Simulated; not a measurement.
# ZrO2: response at fixed volumes

This session takes ZrO2 and sets out to find the volume at zero pressure and see how it responds at chosen volumes.

Method: DFT PBE, scalar-relativistic, plane waves, PAW.

### Step 1. Starting point

It takes space group Fm-3m (No. 225, cubic). The conventional cell has a = 5.043 Å, b = 5.043 Å, c = 5.043 Å, α = 90.00°, β = 90.00°, γ = 90.00°. Zr (site symmetry m-3m) has 8 O at 2.18 Å as nearest neighbours. O (site symmetry -43m) has 4 Zr at 2.18 Å as nearest neighbours.

Coordinates:

```
CELL_PARAMETERS angstrom
0.00000 2.52140 2.52140
2.52140 0.00000 2.52140
2.52140 2.52140 0.00000
ATOMIC_POSITIONS crystal
Zr 0.00000 0.00000 0.00000
O 0.25000 0.25000 0.25000
O 0.75000 0.75000 0.75000
```

The cell was made up by rule, so the compound may not exist in this form.

This is a trial structure, the fluorite prototype, and another one may lie lower.

### Step 2. Seeking zero pressure, try 1

Contents of input.yaml:

```yaml
crystal:
  lattice:
    - [0.0, 2.5214040956, 2.5214040956]
    - [2.5214040956, 0.0, 2.5214040956]
    - [2.5214040956, 2.5214040956, 0.0]
  atoms:
    - { symbol: Zr, position: [0.0, 0.0, 0.0] }
    - { symbol: O, position: [0.25, 0.25, 0.25] }
    - { symbol: O, position: [0.75, 0.75, 0.75] }
basis:
  ecutwfc: 420
kpoints:
  mp_grid: { grid: [6, 6, 6] }
hamiltonian:
  xc: pbe
scf:
  occupations: { method: gaussian, width: 0.05 }
output:
  forces: true
  stress: true
  eigenvalues: true
```

Started as:

```sh
dft run input.yaml --threads 1 --pin off --max-ram 1228MiB --backend cpu --events-out ev --progress --plain --runs-dir out
```

Log (excerpt; [...] marks lines left out):

```text
[...]
SCF converged after 6 iterations
Free energy (F): -5323.772862 eV
[...]
E sigma→0 (E₀):  -5323.772862 eV
Fermi energy:    14.331561 eV
[...]
--- Forces (eV/Å), atoms counted from 1 ---
  atom   1  Zr    -0.00000000     0.00000000    -0.00000000
  atom   2  O      0.00000000     0.00000000    -0.00000000
  atom   3  O     -0.00000000     0.00000000    -0.00000000
[...]
--- Stress (GPa, compression-positive) ---
       11.170425       0.000000      -0.000000
       -0.000000      11.170425       0.000000
       -0.000000      -0.000000      11.170425
  P = ⅓ Tr σ = 11.1704 GPa (111.704 kbar)
--- Band table (eV; the first three rows and the last of 16) ---
  k-point 0: bands = ["-35.3354", "-13.1585", "-13.1585", "-13.1585", "-5.7191", "-3.0551", "7.2182", "7.2182", "7.2182", "12.0715", "12.0715", "12.0715", "16.0499", "16.0499", "19.4035", "22.3194"]
[...]
```

It took 1.4 s on 1 thread of Arm Neoverse N1, shared host; peak memory 0.33 GiB.

### Step 3. Seeking zero pressure, try 2

Changes to input.yaml since step 2:

```diff
@@ -2,5 +2,5 @@
   lattice:
-    - [0.0, 2.5214040956, 2.5214040956]
-    - [2.5214040956, 0.0, 2.5214040956]
-    - [2.5214040956, 2.5214040956, 0.0]
+    - [0.0, 2.597331286, 2.597331286]
+    - [2.597331286, 0.0, 2.597331286]
+    - [2.597331286, 2.597331286, 0.0]
   atoms:
```

Started as:

```sh
dft run input.yaml --threads 1 --pin off --max-ram 1228MiB --backend cpu --events-out ev --progress --plain --runs-dir out
```

Log (excerpt; [...] marks lines left out):

```text
[...]
SCF converged after 6 iterations
Free energy (F): -5323.770200 eV
[...]
E sigma→0 (E₀):  -5323.770200 eV
Fermi energy:    12.775887 eV
[...]
--- Forces (eV/Å), atoms counted from 1 ---
  atom   1  Zr    -0.00000000     0.00000000    -0.00000000
  atom   2  O     -0.00000000     0.00000000     0.00000000
  atom   3  O      0.00000000     0.00000000     0.00000000
[...]
--- Stress (GPa, compression-positive) ---
       -9.838859       0.000000      -0.000000
       -0.000000      -9.838859      -0.000000
       -0.000000       0.000000      -9.838859
  P = ⅓ Tr σ = -9.8389 GPa (-98.389 kbar)
--- Band table (eV; the first three rows and the last of 16) ---
  k-point 0: bands = ["-37.1916", "-14.9999", "-14.9999", "-14.9999", "-6.7240", "-4.3868", "6.2945", "6.2945", "6.2945", "10.6725", "10.6725", "10.6725", "14.3702", "14.3702", "17.3116", "19.8276"]
[...]
```

It took 1.6 s on 1 thread of Arm Neoverse N1, shared host; peak memory 0.33 GiB.

### Step 4. Seeking zero pressure, try 3

Changes to input.yaml since step 3:

```diff
@@ -2,5 +2,5 @@
   lattice:
-    - [0.0, 2.597331286, 2.597331286]
-    - [2.597331286, 0.0, 2.597331286]
-    - [2.597331286, 2.597331286, 0.0]
+    - [0.0, 2.5576997989, 2.5576997989]
+    - [2.5576997989, 0.0, 2.5576997989]
+    - [2.5576997989, 2.5576997989, 0.0]
   atoms:
```

Started as:

```sh
dft run input.yaml --threads 1 --pin off --max-ram 1228MiB --backend cpu --events-out ev --progress --plain --runs-dir out
```

Log (excerpt; [...] marks lines left out):

```text
[...]
SCF converged after 6 iterations
Free energy (F): -5323.820209 eV
[...]
E sigma→0 (E₀):  -5323.820209 eV
Fermi energy:    13.569920 eV
[...]
--- Forces (eV/Å), atoms counted from 1 ---
  atom   1  Zr    -0.00000000     0.00000000    -0.00000000
  atom   2  O      0.00000000     0.00000000    -0.00000000
  atom   3  O      0.00000000     0.00000000     0.00000000
[...]
--- Stress (GPa, compression-positive) ---
        0.062375      -0.000000      -0.000000
       -0.000000       0.062375      -0.000000
       -0.000000       0.000000       0.062375
  P = ⅓ Tr σ = 0.0624 GPa (0.624 kbar)
--- Band table (eV; the first three rows and the last of 16) ---
  k-point 0: bands = ["-36.2418", "-14.0588", "-14.0588", "-14.0588", "-6.2156", "-3.7099", "6.7657", "6.7657", "6.7657", "11.3831", "11.3831", "11.3831", "15.2287", "15.2287", "18.3799", "21.0948"]
[...]
```

Run time: 1.4 s. Hardware: 1 thread of Arm Neoverse N1, shared host; peak memory 0.33 GiB.

Symmetry fixes shape and atoms, so only the volume is sought, on a coarse mesh:

| try | volume (Å³/atom) | pressure (GPa) |
| --- | --- | --- |
| 1 | 10.687 | 11.17 |
| 2 | 11.681 | -9.84 |
| 3 | 11.155 | 0.06 |

### Step 5. Single point at 0.936 V0

Contents of input.yaml:

```yaml
crystal:
  lattice:
    - [0.0, 2.5019, 2.5019]
    - [2.5019, 0.0, 2.5019]
    - [2.5019, 2.5019, 0.0]
  atoms:
    - { symbol: Zr, position: [0.0, 0.0, 0.0] }
    - { symbol: O, position: [0.25, 0.25, 0.25] }
    - { symbol: O, position: [0.75, 0.75, 0.75] }
basis:
  ecutwfc: 420
kpoints:
  mp_grid: { grid: [8, 8, 8] }
hamiltonian:
  xc: pbe
scf:
  occupations: { method: gaussian, width: 0.02 }
output:
  forces: true
  stress: true
  eigenvalues: true
```

Started as:

```sh
dft run input.yaml --threads 1 --pin off --max-ram 1228MiB --backend cpu --events-out ev --progress --plain --runs-dir out
```

Log (excerpt; [...] marks lines left out):

```text
Warning: RAYON_NUM_THREADS=1 ignored (pool sized by the plan → 1); use --threads N
[...]
Pseudopotentials: kind: paw
Pseudopotential: Zr, paw, valence charge 12, recommended cutoff 420 eV (normal), Zr.paw
Pseudopotential: O, paw, valence charge 6, recommended cutoff 420 eV (normal), O.paw
Functional definition: PBE
[...]
Crystal: 3 atoms, lattice volume = 31.321 Å³
Basis set: ecut = 420 eV, 609 PW (Γ), exchange–correlation on 48×48×48 points (8 copies of the dense FFT grid, shifted against one another)
Bands: 16, of which v1, the nominal top of the filled ones, is band 12 counted from 1 (11 counted from 0)
Symmetry: 48 space group operations
Space group: Fm-3m (ITA 225), of the structure as read, at distance tolerance 3.2e-5 Å
k-points: 29 of 512
[...]
SCF iter   1: F=—  HF=-5323.705909 eV  |F-HF|=—  |Δ(HF+E_count)|=         —  Δρ=2.25e-3  dr2=9.10e-4  ethr=1.77e-3  ⟨swp⟩=6.0  Hψ=2241  notcnv=0
[...]
SCF iter   6: F=-5323.705660 eV  HF=-5323.705660 eV  |F-HF|=8.02e-10  |Δ(HF+E_count)|=   6.23e-8  Δρ=3.57e-6  dr2=2.21e-9  ethr=1.66e-10  ⟨swp⟩=2.0  Hψ=1695  notcnv=0
[...]
SCF converged after 6 iterations
Free energy (F): -5323.705660 eV
[...]
E sigma→0 (E₀):  -5323.705660 eV
Fermi energy:    14.755849 eV
[...]
--- Forces (eV/Å), atoms counted from 1 ---
  atom   1  Zr    -0.00000000     0.00000000    -0.00000000
  atom   2  O      0.00000000    -0.00000000    -0.00000000
  atom   3  O     -0.00000000     0.00000000    -0.00000000
[...]
--- Stress (GPa, compression-positive) ---
       18.064809       0.000000      -0.000000
        0.000000      18.064809      -0.000000
        0.000000      -0.000000      18.064809
  P = ⅓ Tr σ = 18.0648 GPa (180.648 kbar)
--- Band table (eV; the first three rows and the last of 29) ---
  k-point 0: bands = ["-34.8336", "-12.6590", "-12.6590", "-12.6590", "-5.4389", "-2.6888", "7.4707", "7.4707", "7.4707", "12.4555", "12.4555", "12.4555", "16.5057", "16.5057", "19.9720", "23.0047"]
[...]
```

Wall time 1.9 s (1 thread of Arm Neoverse N1, shared host); peak memory 0.34 GiB.

### Step 6. Phonons at Γ at 0.936 V0

Changes to input.yaml since step 5:

```diff
@@ -16,6 +16,9 @@
 scf:
-  occupations: { method: gaussian, width: 0.02 }
+  occupations: { method: fixed }
 output:
-  forces: true
-  stress: true
   eigenvalues: true
+phonons:
+  method: dfpt
+  dielectric: true
+  rigid_motions: translations
+  eigenvectors: true
```

Started as:

```sh
dft run input.yaml --threads 1 --pin off --max-ram 1228MiB --backend cpu --events-out ev --progress --plain --runs-dir out
```

Log:

```text
Warning: RAYON_NUM_THREADS=1 ignored (pool sized by the plan → 1); use --threads N
Engine: dft, aarch64-unknown-linux-gnu
[... 4 set-up lines as earlier in the session ...]
  parameter kappa = 0.804
  parameter beta = 0.06672455060314922
  exchange = pbe_x(kappa = kappa, mu = beta*pi^2/3)
  correlation = pbe_c(beta = beta)
Crystal: 3 atoms, lattice volume = 31.321 Å³
Basis set: ecut = 420 eV, 609 PW (Γ), exchange–correlation on 48×48×48 points (8 copies of the dense FFT grid, shifted against one another)
Bands: 16, of which v1, the nominal top of the filled ones, is band 12 counted from 1 (11 counted from 0)
[... 1 set-up line as earlier in the session ...]
k-points: 95 of 512 (irreducible under 4 space group operations, time reversal used)
Non-local potential: Zr, projectors of the file, l = 0: 3, l = 1: 2, l = 2: 2, l = 3: 2
Non-local potential: O, projectors of the file, l = 0: 2, l = 1: 2, l = 2: 1
PAW form: soft (Blöchl's): semilocal exchange-correlation on the pseudo side does not see the compensation charge
PAW one-centre angular grid: Zr, 590 points (default); XC on 64 Gauss nodes
PAW one-centre angular grid: O, 110 points (default); XC on 64 Gauss nodes
Initial density: superposition of atomic densities (neutral atoms: chi_scale 0, normalization atom), corrected by the library's trained network
Initial wavefunctions: pseudopotential atomic-orbital guess
Functional: x = pbe(κ = 0.804, μ = 0.2195149727645171), c = pbe(β = 0.06672455060314922)
SCF iter   1: F=—  HF=-5323.706014 eV  |F-HF|=—  |Δ(HF+E_count)|=         —  Δρ=2.25e-3  dr2=8.96e-4  ethr=1.77e-3  ⟨swp⟩=4.0  Hψ=6695  notcnv=0  defer=190
preconditioner: auto → none  [insulator: Δε(μ)=3.529 eV  Ē_g=17.646 eV  n_scr=14 (ndim 8)  ℏωp=31.1 eV  f_vac=0.020  ε∞_Penn≈4.1]
SCF iter   2: F=—  HF=-5323.705609 eV  |F-HF|=—  |Δ(HF+E_count)|=   4.06e-4  Δρ=1.37e-3  dr2=3.80e-4  ethr=3.73e-6  ⟨swp⟩=2.0  Hψ=3608  notcnv=0  defer=190
SCF iter   3: F=—  HF=-5323.705574 eV  |F-HF|=—  |Δ(HF+E_count)|=   3.49e-5  Δρ=6.36e-4  dr2=2.13e-5  ethr=1.58e-6  ⟨swp⟩=2.0  Hψ=2289  notcnv=0  defer=190
SCF iter   4: F=—  HF=-5323.705654 eV  |F-HF|=—  |Δ(HF+E_count)|=   8.03e-5  Δρ=1.55e-4  dr2=1.36e-6  ethr=8.88e-8  ⟨swp⟩=2.0  Hψ=2574  notcnv=0  defer=68
SCF iter   5: F=—  HF=-5323.705660 eV  |F-HF|=—  |Δ(HF+E_count)|=   6.32e-6  Δρ=1.61e-5  dr2=2.19e-8  ethr=5.66e-9  ⟨swp⟩=2.0  Hψ=2660  notcnv=0
SCF iter   6: F=—  HF=-5323.705660 eV  |F-HF|=—  |Δ(HF+E_count)|=   6.65e-8  Δρ=2.28e-6  dr2=8.65e-10  ethr=9.11e-11  ⟨swp⟩=2.0  Hψ=2549  notcnv=0
SCF iter   7: F=-5323.705660 eV  HF=-5323.705660 eV  |F-HF|=3.27e-11  |Δ(HF+E_count)|=  8.37e-11  Δρ=6.08e-7  dr2=5.76e-11  ethr=1.00e-12  ⟨swp⟩=7.9  Hψ=8568  notcnv=0
SCF 1 converged in 7 iterations: F = -5323.705660 eV  dr2 = 5.76e-11
DFPT response loops at Γ: preconditioner auto → none (the input reference at scf.mixing.eps_inf says where Resta's filter doesn't serve); β = 0.50; Broyden in place of MSR1
SCF converged after 7 iterations
Free energy (F): -5323.705660 eV
Harris-Foulkes:  -5323.705660 eV  (|F-HF|=3.27e-11)
Internal energy: -5323.705660 eV  (E = F + TS)
E sigma→0 (E₀):  -5323.705660 eV
Fermi energy:    13.005964 eV
--- Per-component energies (eV) ---
  E_band       = -40.653903
  E_kinetic    = 692.968556
  E_local      = -1100.564428  (includes V_loc(G=0)·N_el)
  E_nonlocal   = 171.341450
  E_hartree    = 365.442914
  E_xc         = -313.393279
  E_vxc        = -384.792407  (∫ρ·V_xc dr)
  E_paw        = -3269.335411  (= ΣΔE_a)
  E_vpaw       = -150.497699  (= ΣTr[D̂ρ^β])
  E_aug_tail   = 0.005020  (compensation charges beyond the density's cutoff)
  E_ewald      = -1870.170482
  E_smearing   = -0.000000  (= −TS)
  E_closure    = 0.000000  (closes the sum)
  Σ components = -5323.705660   (vs F -5323.705660, Δ=0.00e0)
--- Band table (eV; the first three rows and the last of 95) ---
  k-point 0: bands = ["-34.8335", "-12.6590", "-12.6590", "-12.6590", "-5.4389", "-2.6888", "7.4707", "7.4707", "7.4707", "12.4555", "12.4555", "12.4555", "16.5057", "16.5057", "19.9720", "23.0047"]
  k-point 1: bands = ["-34.8245", "-12.8032", "-12.6719", "-12.6719", "-5.1859", "-2.8646", "7.6314", "7.6314", "7.9317", "12.0859", "12.1588", "12.1588", "16.8214", "16.8214", "20.4320", "22.4392"]
  k-point 2: bands = ["-34.8027", "-13.1221", "-12.7029", "-12.7029", "-4.6652", "-3.1545", "8.0229", "8.0229", "9.0042", "11.3454", "11.6488", "11.6488", "17.2741", "17.2741", "20.1986", "22.2837"]
  k-point 94: bands = ["-34.7512", "-13.2521", "-13.2521", "-12.8821", "-3.4971", "-3.4971", "8.0547", "8.1509", "10.5450", "10.5450", "11.5632", "12.7891", "17.6828", "17.8524", "19.7510", "19.7510"]
--- Phonons (Γ-DFPT): 2 representative perturbations + reference, on 95 of 512 k-points (Σ response iterations 6) ---
  k mesh reduced under 4 symmetry operations, with k and −k counted as one. Each operation leaves every solved perturbation unchanged. A smaller set is not considered because the run solves the response to a homogeneous field
  ASR residual: 4.878e-4 → 0.000e0 eV/Å²; symmetrization residual: 3.732e-7 eV/Å²
  ASR residual per site (eV/Å²): 4.88e-4 4.01e-4 4.01e-4
  Γ frequencies (cm⁻¹): 0.00 0.00 0.00 292.71 292.71 292.71 605.41 605.41 605.41
  ε∞ (high-frequency dielectric tensor):
        5.733921     0.000000     0.000000
       -0.000000     5.733921     0.000000
        0.000000    -0.000000     5.733921
  ε⁰ (static dielectric tensor: ions relaxed, cell fixed):
       31.417420     0.000000    -0.000000
        0.000000    31.417420    -0.000000
       -0.000000    -0.000000    31.417420
  ε⁰ − ε∞ (ionic part):
       25.683499     0.000000    -0.000000
        0.000000    25.683499    -0.000000
       -0.000000    -0.000000    25.683499
  softest optical mode at Γ: 292.71 cm⁻¹; the repairs (sum rule, projections) moved no ω² at Γ by more than (2.62 cm⁻¹)²
  Born effective charges Z* (e; rows j = field, columns β = displacement):
    site 0:
         5.76021    0.00000   -0.00000
        -0.00000    5.76021    0.00000
         0.00000    0.00000    5.76021
    site 1:
        -2.88011   -0.00000    0.00000
         0.00000   -2.88011   -0.00000
         0.00000   -0.00000   -2.88011
    site 2:
        -2.88011   -0.00000    0.00000
         0.00000   -2.88011   -0.00000
         0.00000   -0.00000   -2.88011
  Z* charge neutrality: 3.356e-5 e pre-enforcement
  k-mesh period / interband length: 28.3 Å / 1.35 Å = 21.03 at k = (0.0000, 0.0000, 0.0000), direct gap 4.050 eV — 14 or more, which is no proof of convergence
  optical modes at Γ without the LO–TO term, one row a degenerate level:
      ω (cm⁻¹)  modes    IR ((D/Å)²/amu)
        292.71      3            96.9436
        605.41      3             0.0000
  optical modes at Γ + LO–TO along q̂ = [1.0000, 0.0000, 0.0000]:
      ω (cm⁻¹)  modes    IR ((D/Å)²/amu)
        292.71      2            64.6291
        605.41      3             0.0000
        685.16      1            32.3145
  optical modes at Γ + LO–TO along q̂ = [0.0000, 1.0000, 0.0000]:
      ω (cm⁻¹)  modes    IR ((D/Å)²/amu)
        292.71      2            64.6291
        605.41      3             0.0000
        685.16      1            32.3145
  optical modes at Γ + LO–TO along q̂ = [0.0000, 0.0000, 1.0000]:
      ω (cm⁻¹)  modes    IR ((D/Å)²/amu)
        292.71      2            64.6291
        605.41      3             0.0000
        685.16      1            32.3145
```

Wall time 42 s (1 thread of Arm Neoverse N1, shared host); peak memory 0.54 GiB.

Optical levels at the zone centre, without the three acoustic modes and without the macroscopic field of LO modes (i: imaginary):

| cm⁻¹ | modes | IR intensity ((D/Å)²/amu) |
| --- | --- | --- |
| 293 | 3 | 96.94 |
| 605 | 3 | 0.00 |

Displacements in the lowest optical mode (293 cm⁻¹), eigenvector over the root of the mass, scaled so that the longest move is 1. It is one member of a degenerate level, so its direction within the level is arbitrary.

| atom | x | y | z |
| --- | --- | --- | --- |
| Zr1 | -0.35 | 0.00 | 0.00 |
| O2 | 1.00 | 0.00 | 0.00 |
| O3 | 1.00 | 0.00 | 0.00 |

Displacements in the highest mode (605 cm⁻¹), eigenvector over the root of the mass, scaled so that the longest move is 1. It is one member of a degenerate level, so its direction within the level is arbitrary.

| atom | x | y | z |
| --- | --- | --- | --- |
| Zr1 | 0.00 | 0.00 | 0.00 |
| O2 | 0.18 | -0.11 | -0.98 |
| O3 | -0.18 | 0.11 | 0.98 |

Born effective charges (e), diagonal parts, one row a distinct site:

| atom | Z*xx | Z*yy | Z*zz | mean |
| --- | --- | --- | --- | --- |
| Zr1 | 5.76 | 5.76 | 5.76 | 5.76 |
| O2 | -2.88 | -2.88 | -2.88 | -2.88 |

Each polar mode adds Δε = (4.92064×10⁷/V)·S/ν² along x (S its oscillator strength in e²/amu, ν in cm⁻¹, V = 31.32 Å³):

| ν (cm⁻¹) | S_xx | Δε |
| --- | --- | --- |
| 292.7 | 1.4007 | 25.68 |

The sum is 25.68; with ε∞,xx = 5.73 that makes 31.42, and the run's static tensor has 31.42.

For a wave vector along x the longitudinal modes lie at 685 cm⁻¹. The Lyddane–Sachs–Teller product Π(ν_LO/ν_TO)² = 5.48 matches ε0/ε∞ = 5.48.

### Step 7. Summary of results

```
                                             quantity                     value
 reference volume V0, last point of the coarse search  11.15 Å³/atom at 0.1 GPa
                            pressure, gap at 0.936 V0         18.1 GPa, 3.50 eV
optical modes at Γ (without the LO field) at 0.936 V0           293 to 605 cm⁻¹
                     ε∞, principal values at 0.936 V0                      5.73
                    ε0 with the ions free at 0.936 V0                      31.4
                        mean Born charges at 0.936 V0       Zr +5.76, O -2.88 e
                   LO modes for q along x at 0.936 V0                  685 cm⁻¹
```

All optical modes at Γ at 0.936 V0 are real, so no distortion that keeps the cell lowers the energy to second order; that says nothing of other wave vectors. The ions give 82 % of the static dielectric constant at 0.936 V0.

The gaps are Kohn-Sham values of a semilocal functional, not quasiparticle or optical gaps. Such gaps usually fall short of the measured ones.
